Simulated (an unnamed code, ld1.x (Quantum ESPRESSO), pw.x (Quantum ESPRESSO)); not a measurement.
**From atom to crystal: RRKJ potential for magnesium**

- Element: magnesium (Mg)
- Generator: ld1.x (Quantum ESPRESSO) 7.5
- Type: norm-conserving RRKJ (Kleinman–Bylander form)
- Functional: PBE
- Relativity: scalar-relativistic
- Frozen core: [Ne]
- Valence charge: 2
- Reference configuration: 3s2 3p0
- Partial waves: 3s (bound): rc 2.35 bohr; 3p (bound, empty): rc 2.85 bohr; 3d channel at 0.35 Ry: rc 2.20 bohr
- Local potential: all-electron potential smoothed inside 2.60 bohr (lloc = -2)
- Core correction: none
- rho0: 0.01

Atomic tests: cutoffs needed: 15 Ry and 25 Ry (the cutoffs (Ry, on a coarse ladder) from which the occupation-weighted sum of valence levels, in a spherical-Bessel basis at the reference potential, stays within 10 and 1 mRy of its value at 400 Ry); ghost test: no extra level below or beside the all-electron valence levels (s, p, d, f tested) (spherical-Bessel basis up to 400 Ry, 20 bohr box); largest excitation error: +109 meV (all-electron minus pseudo) for 3s0 3p1, out of 5 test configurations.

Crystal test: fcc Mg in pw.x 7.5, no spin, 13³ k-points, Fermi–Dirac smearing 0.01 Ry, cutoffs 35/140 Ry. The reference is all-electron LAPW (unnamed code) with the same functional, mesh and smearing; V0 and B0 come from Birch–Murnaghan fits to the pressures at five volumes. Errors are pseudo minus all-electron; Δ is the rms difference of the E(V) curves that follow from these fits, minima aligned, over ±6 % about the mean V0. Mesh and smearing are coarse, so the numbers serve the comparison and aren't converged zero-temperature values; the lattice is a test structure that the element need not adopt.

```csv
V (Å³/atom),P all-electron (GPa),P pseudo (GPa)
22.038,1.91,2.47
22.618,0.86,1.41
23.198,-0.07,0.47
23.778,-0.88,-0.37
24.358,-1.60,-1.10
```

All-electron: a0 = 4.524 Å (V0 = 23.15 Å³/atom), B0 = 35.0 GPa.

Pseudopotential: mean pressure error (GPa): +0.53; a0 (Å): 4.548; a0 error (%): +0.52; B0 error (%): -4.1; Δ (meV/atom): 2.7. This is a poor potential for the solid.

Task: At the middle volume, how do free energy and pressure move when the wave cutoff is lowered (ecutrho kept at four times it)?

Result:

| cutoff (Ry) | shift of F (meV/atom) | shift of P (GPa) |
| --- | --- | --- |
| 16 | +62.2 | -0.70 |
| 21 | +20.4 | -0.52 |
| 28 | +1.5 | -0.09 |

The run at the middle volume (84 k-points, 5 iterations) took about 3.9 s on one core of a shared host (Neoverse-V1, 32 threads, 247 GiB, load 23).
